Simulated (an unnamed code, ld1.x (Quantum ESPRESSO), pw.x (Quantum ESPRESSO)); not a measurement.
**Au (Z = 79): does the TM potential hold in the solid?**

| Quantity | Value |
| --- | --- |
| Element | gold (Au) |
| Generator | ld1.x (Quantum ESPRESSO) 7.5 |
| Type | norm-conserving Troullier–Martins (Kleinman–Bylander form) |
| Functional | LDA (PW92) |
| Relativity | scalar-relativistic |
| Frozen core | [Xe] 4f14 |
| Valence charge | 11 |
| Reference configuration | 5d10 6s1 6p0 |
| Partial waves | 6s (bound): rc 2.05 bohr; 5d (bound): rc 2.15 bohr; 6p (bound, empty): rc 3.65 bohr |
| Local potential | the p channel |
| Core correction | none |

Crystal test: bcc Au in pw.x 7.5, no spin, 14³ k-points, Fermi–Dirac smearing 0.01 Ry, cutoffs 75/300 Ry. The reference is all-electron LAPW (unnamed code) with the same functional, mesh and smearing; V0 and B0 come from Birch–Murnaghan fits to the pressures at five volumes. Errors are pseudo minus all-electron; Δ is the rms difference of the E(V) curves that follow from these fits, minima aligned, over ±6 % about the mean V0. Mesh and smearing are coarse, so the numbers serve the comparison and aren't converged zero-temperature values; the lattice is a test structure that the element need not adopt.

All-electron: a0 = 3.214 Å (V0 = 16.60 Å³/atom), B0 = 191.7 GPa.

Problem. How far does the potential miss the all-electron equation of state?

Solution. mean pressure error (GPa): +4.83; a0 (Å): 3.239; a0 error (%): +0.77; B0 error (%): -0.4; Δ (meV/atom): 16.5. The largest radius (3.65 bohr) exceeds half the bond length (2.63 bohr), so the spheres overlap, which is one possible source of error among others. This is a poor potential for the solid. Atomic configuration tests: 1 of 9 tests not solved or not reliable.

```tsv
V (Å³/atom)	P all-electron (GPa)	P pseudo (GPa)
15.767	11.43	17.76
16.182	5.24	10.70
16.597	0.01	4.73
17.012	-4.39	-0.30
17.427	-8.11	-4.53
```

Problem. At the middle volume, how do free energy and pressure move when the wave cutoff is lowered (ecutrho kept at four times it)?

Solution.

```
cutoff (Ry)  shift of F (meV/atom)  shift of P (GPa)
         34                 +854.6            -55.76
         45                  +22.8             -1.51
         60                   +9.5             -0.17
```

Input at the middle volume:

```
&control
  calculation='scf', prefix='x', pseudo_dir='./', outdir='./tmp', tstress=.true., disk_io='none'
/
&system
  ibrav=0, nat=1, ntyp=1, ecutwfc=75, ecutrho=300, nbnd=13,
  occupations='smearing', smearing='fd', degauss=0.01
/
&electrons
  conv_thr=1e-09, mixing_beta=0.4, electron_maxstep=70
/
ATOMIC_SPECIES
Au 1.0 Au.UPF
CELL_PARAMETERS angstrom
  -1.60690376 1.60690376 1.60690376
  1.60690376 -1.60690376 1.60690376
  1.60690376 1.60690376 -1.60690376
ATOMIC_POSITIONS crystal
Au 0.0000 0.0000 0.0000
K_POINTS automatic
14 14 14 0 0 0
```

```bash
pw.x < Au.scf.in > Au.scf.out
```

Lines of the output:

```
Message from routine setup:
     using ibrav=0 with symmetry is DISCOURAGED, use correct ibrav instead
     lattice parameter (alat)  =       5.2596  a.u.
     unit-cell volume          =     112.0021 (a.u.)^3
     number of electrons       =        11.00
     number of Kohn-Sham states=           13
     kinetic-energy cutoff     =      75.0000  Ry
     charge density cutoff     =     300.0000  Ry
     scf convergence threshold =      1.0E-09
     Exchange-correlation= PW
     number of k points=   104  Fermi-Dirac smearing, width (Ry)=  0.0100
     iteration #  1     ecut=    75.00 Ry     beta= 0.40
     total energy              =     -66.81107015 Ry
     estimated scf accuracy    <       0.06155187 Ry
     iteration #  2     ecut=    75.00 Ry     beta= 0.40
     total energy              =     -66.81762812 Ry
     estimated scf accuracy    <       0.00246780 Ry
     iteration #  3     ecut=    75.00 Ry     beta= 0.40
     total energy              =     -66.81804315 Ry
     estimated scf accuracy    <       0.00006625 Ry
     iteration #  4     ecut=    75.00 Ry     beta= 0.40
     total energy              =     -66.81804392 Ry
     estimated scf accuracy    <       0.00000021 Ry
     iteration #  5     ecut=    75.00 Ry     beta= 0.40
     total energy              =     -66.81804392 Ry
     estimated scf accuracy    <       0.00000002 Ry
     iteration #  6     ecut=    75.00 Ry     beta= 0.40
     the Fermi energy is    16.3557 ev
!    total energy              =     -66.81804392 Ry
     estimated scf accuracy    <          7.2E-11 Ry
     smearing contrib. (-TS)   =      -0.00112756 Ry
     The total energy is F=E-TS. E is the sum of the following terms:
     one-electron contribution =       9.03379360 Ry
     hartree contribution      =       7.11968458 Ry
     xc contribution           =     -10.46395887 Ry
     ewald contribution        =     -72.50643567 Ry
     convergence has been achieved in   6 iterations
          total   stress  (Ry/bohr**3)                   (kbar)     P=       47.34
     Message from routine punch:
     Nothing written, as per user request (disk_io='none')
```

The run at the middle volume (104 k-points, 6 iterations) took about 15 s on one core of a shared host (Neoverse-V1, 32 threads, 247 GiB, load 17).
